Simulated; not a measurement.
Method: DFT PBE, scalar-relativistic, plane waves, PAW. Cutoff 420 eV, Γ-centred meshes of about 0.25 Å⁻¹ or finer for metals and 0.3 Å⁻¹ for insulators (2π included), Gaussian smearing. No spin polarisation.

Structures of Ga3As4Se, relaxed with PBE:

A.

```
Ga As Se
1.0
     5.43179    0.00000    0.00000
     0.00000    5.43179    0.00000
     0.00000    0.00000    5.43179
Ga As Se
3 4 1
Cartesian
  2.7159 0.0000 0.0000
  0.0000 2.7159 0.0000
  0.0000 0.0000 2.7159
  0.0000 2.7159 2.7159
  2.7159 0.0000 2.7159
  2.7159 2.7159 0.0000
  2.7159 2.7159 2.7159
  0.0000 0.0000 0.0000
```

B.

```
Ga As Se
1.0
     4.02992    0.00000    0.00000
    -2.01496    3.49001    0.00000
     0.00000    0.00000   14.56626
Ga As Se
3 4 1
Direct
  0.33333 0.66667 0.07282
  0.66667 0.33333 0.30096
  0.00000 0.00000 0.52982
  0.33333 0.66667 0.24245
  0.66667 0.33333 0.47164
  0.00000 0.00000 0.70278
  0.33333 0.66667 0.77457
  0.00000 0.00000 0.00297
```

C.

```
Ga As Se
1.0
     3.94770    2.27921    3.81065
    -3.94770    2.27921    3.81065
     0.00000   -4.55841    3.81065
Ga As Se
3 4 1
Cartesian
  1.8282 1.0555 7.6627
  0.0000 -2.1110 7.6627
  -1.8282 1.0555 7.6627
  -2.0358 -1.1753 6.4402
  0.0000 2.3507 6.4402
  0.0000 0.0000 11.4133
  2.0358 -1.1753 6.4402
  0.0000 0.0000 3.4379
```

With PBE the energies per atom relative to A are: B −138 meV, C −81 meV.

Question: What do the differences become with r2SCAN (500 eV) at these PBE geometries?

Answer: The order stays B < C < A.

| cell | group | coarse PBE screen (meV/atom, to 10) | PBE, fine mesh (meV/atom) | r2SCAN at the PBE cell (meV/atom) | r2SCAN pressure (GPa) | gap PBE (eV) | gap r2SCAN (eV) |
| --- | --- | --- | --- | --- | --- | --- | --- |
| A | Pm-3m | 0 | 0 | 0 | -2.4 | 0.00 | 0.00 |
| B | P3m1 | -120 | -138 | -185 | -2.3 | 0.00 | 0.00 |
| C | R3m | -50 | -81 | -109 | -2.2 | 0.00 | 0.00 |

Energies count from A, gaps are read on the mesh, and pressure is positive in compression.

Weakly bound directions are ill-defined at this level, which has no dispersion term (P3m1), and this can change margins and order among such cells. In Pm-3m, P3m1, R3m an odd number of electrons in the primitive cell allows no gap without spin; a larger cell or a magnetic state could open one. B has imaginary phonons (to 34i cm⁻¹ on its k mesh, which matters in a metal), so it may be a saddle point. A kick in its own cell came back all the same. Other cells relaxed within their symmetry can be saddle points.

Wall-clock times, where recorded: r2SCAN single point (3 runs, 8 atoms), 54 s to 2.5 min each on one thread; PBE cell relaxation (3 runs, 8 atoms), 1.8 to 12 min each on one thread; PBE phonon run, 53 min on 3 threads. They ran on Intel Xeon at 2.5 GHz (Skylake/Cascade Lake). Launch command of the longest: `dft run input.yaml --threads 3 --pin off --max-ram 7680MiB --backend cpu --events-out ev --progress --plain --runs-dir out`. The times give a sense of scale, and aren't a controlled comparison. The hosts were shared, and the program was a development build.
